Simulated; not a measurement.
This is a relaxation of cell and atoms with a plane-wave code on B₄SbAs₃ as one 8-atom ordering on the zincblende lattice; the level of theory is r2SCAN. The starting cell comes from a relaxation with PBE.

```yaml
crystal:
  lattice:
    - [3.4853050656, 0.0, 0.0]
    - [0.0, 3.4885923872, 4.9370532344]
    - [0.0, -3.4885923872, 4.9370532344]
  atoms:
    - { symbol: As, position: [0.0, 0.0015832263, 0.0015832263] }
    - { symbol: As, position: [0.5, 0.00215724, 0.4975393992] }
    - { symbol: As, position: [0.5, 0.4975393992, 0.00215724] }
    - { symbol: Sb, position: [0.0, 0.4993338754, 0.4993338754] }
    - { symbol: B, position: [0.5, 0.8757797769, 0.8757797769] }
    - { symbol: B, position: [0.0, 0.8899322201, 0.3696657532] }
    - { symbol: B, position: [0.0, 0.3696657532, 0.8899322201] }
    - { symbol: B, position: [0.5, 0.3640085089, 0.3640085089] }
kpoints:
  mp_grid: { grid: [6, 4, 4] }
hamiltonian:
  xc: r2scan
scf:
  occupations: { method: fermi_dirac, width: 0.02 }
relax:
  f_tol: 0.005
  cell: {}
```

The output follows, shortened, with numbered blanks.
```
Pseudopotential: As, paw, valence charge 15, recommended cutoff 500 eV (meta_gga)
Pseudopotential: Sb, paw, valence charge 15, recommended cutoff 500 eV (meta_gga)
Pseudopotential: B, paw, valence charge 3, recommended cutoff 500 eV (meta_gga)
Functional definition: r2SCAN
Crystal: 8 atoms, lattice volume = 120.057 Å³
Basis set: ecut = 500 eV, 3047 PW (Γ)
Bands: 44, of which v1, the nominal top of the filled ones, is band 36 counted from 1 (35 counted from 0)
[1]
preconditioner: auto → Resta (q_TF=auto, 2.505 Å⁻¹)  ε∞=4.3  [insulator: Δε(μ)=1.016 eV  σ=0.020 eV  ℏωp=19.2 eV]
relax step 1: F+E_penalty+E_count = -21718.59704578 eV  max|allowed force component| = 5.390e-2 eV/Å  Δτ_max = 0.0000 Å  P = -1.901 GPa  Ω = 120.057 Å³
--- Relaxed structure (4 steps of the walk, 4 accepted, 1 SCFs on fresh bases) ---
[2]
```

Problem. Fill in the blanks. They hold the relaxed structure, the symmetry found.

Solution.
```
[1]
Symmetry: 4 space group operations
Space group: Amm2 (ITA 38)
[2]
  F+E_penalty+E_count = -21718.60796543 eV   max|allowed force component| = 4.639e-3 eV/Å
  cell:  # Å, volume = 118.2590 Å³
    - [3.469609, 0.000000, 0.000000]
    - [0.000000, 3.470673, 4.910322]
    - [0.000000, -3.470673, 4.910322]
  atoms:
    - { symbol: As, position: [0.000000, 0.001614, 0.001614] }
    - { symbol: As, position: [0.500000, 0.002288, 0.497365] }
    - { symbol: As, position: [0.500000, 0.497365, 0.002288] }
    - { symbol: Sb, position: [0.000000, 0.499242, 0.499242] }
    - { symbol: B, position: [0.500000, 0.875811, 0.875811] }
    - { symbol: B, position: [0.000000, 0.889952, 0.369679] }
    - { symbol: B, position: [0.000000, 0.369679, 0.889952] }
    - { symbol: B, position: [0.500000, 0.364048, 0.364048] }
```
Only the leading digits can be foreseen; the rest is this run's record.

In 4 steps the volume changed by -1.5 %; between the first SCF and the last, each on a basis chosen for its cell, the energy fell by 1.4 meV an atom. Final cell: space group Amm2 (No. 38), orthorhombic; conventional cell a = 3.470 Å, b = 6.941 Å, c = 9.821 Å, 14.78 Å³ an atom. As has 4 B at 2.09–2.13 Å; As has 4 B at 2.05–2.15 Å; Sb has 4 B at 2.18–2.21 Å; B has 4 As at 2.13–2.15 Å; B has 3 As at 2.09–2.10 Å and 1 Sb at 2.21 Å; B has 2 As at 2.05 Å and 2 Sb at 2.18 Å.

Command: `dft run input.yaml --threads 4 --pin off --max-ram 6451MiB --backend cpu --events-out ev --progress --plain --runs-dir out`.

Problem. What wall time did it need on 4 threads of AMD EPYC (Zen 3), on a shared host, and what peak of host memory did it reach?

Solution. About 45 s, with a peak of 0.71 GiB.

The calculation is spin-unpolarised, and the structure need not be a phase that has been made.
